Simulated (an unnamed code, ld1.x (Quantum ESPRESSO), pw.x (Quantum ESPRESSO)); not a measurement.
## iron (Fe) (bcc): variants of one ultrasoft potential in the solid

ld1.x (Quantum ESPRESSO) 7.5 input, shortened:

```
&input
   title='Fe', zed=26., rel=1, dft='PBE', iswitch=3,
   config='[Ar] 3d7 4s1 4p0'
 /
 &inputp
   pseudotype=3, tm=.true., lloc=-1, rcloc=1.70,
   nlcc=.false.
 /
6
4S  1  0   1.00   0.00  2.00  2.55  0.0
4S  1  0   0.00   0.05  2.00  2.55  0.0
4P  2  1   0.00   0.00  2.25  2.55  0.0
4P  2  1   0.00   1.20  2.25  2.55  0.0
3D  3  2   7.00   0.00  1.60  2.00  0.0
3D  3  2   0.00   0.10  1.60  2.00  0.0
 &test
   configts(1)='3d7 4s1 4p0'
 /
```

Crystal test: bcc Fe in pw.x 7.5, no spin, 17³ k-points, Fermi–Dirac smearing 0.01 Ry, cutoffs set for each file from its atomic test. The reference is all-electron LAPW (unnamed code) with the same functional, mesh and smearing; V0 and B0 come from Birch–Murnaghan fits to the pressures at five volumes. Errors are pseudo minus all-electron; Δ is the rms difference of the E(V) curves that follow from these fits, minima aligned, over ±6 % about the mean V0. Mesh and smearing are coarse, so the numbers serve the comparison and aren't converged zero-temperature values; the lattice is a test structure that the element need not adopt. Spin polarisation and strong correlation are left out, which matters for this element.

All-electron: a0 = 2.765 Å (V0 = 10.56 Å³/atom), B0 = 260.5 GPa.

Base: The largest radius (2.55 bohr) exceeds half the bond length (2.26 bohr), so the spheres overlap, which is one possible source of error among others. Atomic configuration tests: 1 of 7 tests not solved or not reliable.

2 further variants are left out: they gave no file fit for a test, a broken result, the same result as the base, or pressures whose basis-set error rivals the error shown.

| change | cutoffs (Ry) | pw.x | a0 (Å) | a0 error (%) | B0 error (%) | Δ (meV/atom) | mean pressure error (GPa) |
| --- | --- | --- | --- | --- | --- | --- | --- |
| base | 50/600 | converged | 2.771 | +0.24 | -4.0 | 4.2 | +1.82 |
| all radii scaled by about 0.95 (s 2.42, p 2.42, d 1.90 bohr, rcut 1.90/2.14/1.52); local potential all-electron potential smoothed inside 1.62 bohr (lloc = -1) | 55/600 | converged | 2.770 | +0.21 | -4.1 | 3.7 | +1.57 |
| all radii scaled by about 1.18 (s 3.00, p 3.00, d 2.36 bohr, rcut 2.36/2.66/1.88); local potential all-electron potential smoothed inside 2.00 bohr (lloc = -1) | 40/600 | failed: no self-consistency to 1e-9 Ry within 70 iterations | – | – | – | – | – |

Q: Give the row for: all radii scaled by about 1.05 (s 2.66, p 2.66, d 2.10 bohr, rcut 2.10/2.36/1.68); local potential all-electron potential smoothed inside 1.78 bohr (lloc = -1).

A: pw.x: converged; mean pressure error (GPa): +2.12; a0 (Å): 2.772; a0 error (%): +0.28; B0 error (%): -4.1; Δ (meV/atom): 4.9.

Cost: 4 of the runs behind this took 1.3 to 4.9 s of wall time each, on one thread (processor not recorded).
